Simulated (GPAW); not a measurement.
InPd:

```
In Pd
1.0
     0.00000    2.74607    2.74607
     2.74607    0.00000    2.74607
     2.74607    2.74607    0.00000
In Pd
1 1
Direct
  0.00000 0.00000 0.00000
  0.50000 0.50000 0.50000
```

The cell was built by a generator and needn't be a form met in nature.

```yaml
Program: GPAW 26.7.0
Task: relaxation of cell and atoms
Functional: r2SCAN
Potentials_or_basis: GPAW PAW data sets (gpaw-data 1.2.1)
Cutoff: 600 eV
Basis: pw
k_mesh: 8 × 8 × 8
Occupations: fermi-dirac, width 0.05 eV
Spin: no spin polarisation
```

At the start: pressure -2.9 GPa; volume 20.71 Å³/atom.

Problem. Where does the relaxation end?

Solution. Over 3 steps the energy falls by 5.9 meV/atom and the volume is 20.03 Å³/atom (-3.3 %); space group Fm-3m (No. 225, to 0.05 Å).

Step by step:
```
step  energy change (eV)  largest force (eV/Å)  pressure (GPa)  volume (Å³)
   1              0.0000                0.0000           -2.87        41.42
   2             -0.0052                0.0000           -2.20        41.09
   3             -0.0118                0.0000            0.13        40.07
```

Final structure:
```yaml
crystal:
  lattice:
    - [0.00000, 2.71595, 2.71595]
    - [2.71595, 0.00000, 2.71595]
    - [2.71595, 2.71595, 0.00000]
  atoms:
    - { symbol: In, position: [0.00000, 0.00000, 0.00000] }
    - { symbol: Pd, position: [0.50000, 0.50000, 0.50000] }
```

Caveat: the real-space grid changes only in steps as the cell moves; the PAW data sets were made with another functional, which shifts forces and pressure a little.

The r2SCAN cell relaxation behind this (2 atoms in its input) took 4.8 min (wall time) on one thread of Arm Neoverse V2. The host was shared with other jobs.
